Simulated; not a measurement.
LaGaO₃ in the cubic perovskite structure, relaxed with r2SCAN. The symmetry is Pm-3m (No. 221, cubic); conventional cell a = 3.878 Å, 11.67 Å³ an atom. Around La lie 12 O at 2.74 Å; around Ga lie 6 O at 1.94 Å; around O lie 2 Ga at 1.94 Å and 4 La at 2.74 Å.

The axes x, y and z are those of this cell:
```
La Ga O
1.0
     3.87815    0.00000    0.00000
     0.00000    3.87815    0.00000
     0.00000    0.00000    3.87815
La Ga O
1 1 3
Cartesian
  0.0000 0.0000 0.0000
  1.9391 1.9391 1.9391
  1.9391 1.9391 0.0000
  1.9391 0.0000 1.9391
  0.0000 1.9391 1.9391
```

Unstrained: With PBE the valence top lies at R and the conduction bottom at Γ, 3.424 eV higher; the smallest vertical gap, at Γ, is 3.656 eV. The r2SCAN gap is indirect, 3.893 eV (R to Γ), below the direct gap of 4.129 eV at Γ. HSE06 gives an indirect gap of 4.728 eV, from R to Γ; the least direct gap is 4.993 eV at Γ. Meshes: PBE 6×6×6, r2SCAN 6×6×6, HSE06 4×4×4. Strains are changes of length per length. After each strain the atoms were relaxed again with r2SCAN within the symmetry that the strain leaves, so tilts or polar shifts that break it weren't tested; points keep the names that they have in the unstrained zone. Note: simulated data, non-magnetic, for a generated structure that need not be the stable one.

Question: Apply uniaxial -4.0 % along z, other directions held. How far does the gap move, against the unstrained cell?

Answer: PBE: the gap goes from 3.424 to 3.038 eV (-0.386 eV). r2SCAN: the gap goes from 3.893 to 3.505 eV (-0.388 eV). HSE06: the gap goes from 4.728 to 4.391 eV (-0.337 eV). The r2SCAN energy rises by 22.6 meV an atom.

Question: One strain changed the r2SCAN stress by xx -5.22, yy -5.22, zz -0.04 GPa (compression positive) and the gap by -0.254 eV (PBE), -0.266 eV (r2SCAN), -0.269 eV (HSE06). Which kind of strain was it, and roughly how large?

Answer: Epitaxial +1.5 % in the xy plane, free normal strain -1.08 %. The pattern of the stress gives the kind; the size needs the stiffness, so it is an estimate.

Question: One strain changed the r2SCAN stress by xx +7.51, yy +2.74, zz +2.74 GPa (compression positive) and the gap by -0.171 eV (PBE), -0.171 eV (r2SCAN), -0.141 eV (HSE06). Which kind of strain was it, and roughly how large?

Answer: Uniaxial -2.0 % along x, other directions held. The pattern of the stress gives the kind; the size needs the stiffness, so it is an estimate.

Question: Apply epitaxial -5.0 % in the xy plane, free normal strain +4.23 %. How far does the gap move, against the unstrained cell?

Answer: PBE: the gap goes from 3.424 to 2.425 eV (-0.999 eV); the edges move from R → Γ to M → Γ. r2SCAN: the gap goes from 3.893 to 2.885 eV (-1.008 eV). HSE06: the gap goes from 4.728 to 3.733 eV (-0.995 eV). The r2SCAN energy rises by 81.4 meV an atom.

The runs are scalar-relativistic, without spin-orbit coupling.

The meshes of the hybrids are coarse, so their gaps aren't converged to the digits shown.

Wall time of the runs with 5 atoms in the input: PBE single point (5 runs), 6.1 to 8.4 s each; r2SCAN single point (5 runs), 12 to 18 s each; HSE06 single point (5 runs), 2.2 to 3.6 min each. They ran on 2 threads (processor not recorded). Launch command: `dft run input.yaml --threads 2 --pin off --max-ram 2211MiB --backend cpu --events-out ev --progress --plain --runs-dir out`. This isn't a like-for-like benchmark. The program was a development build.
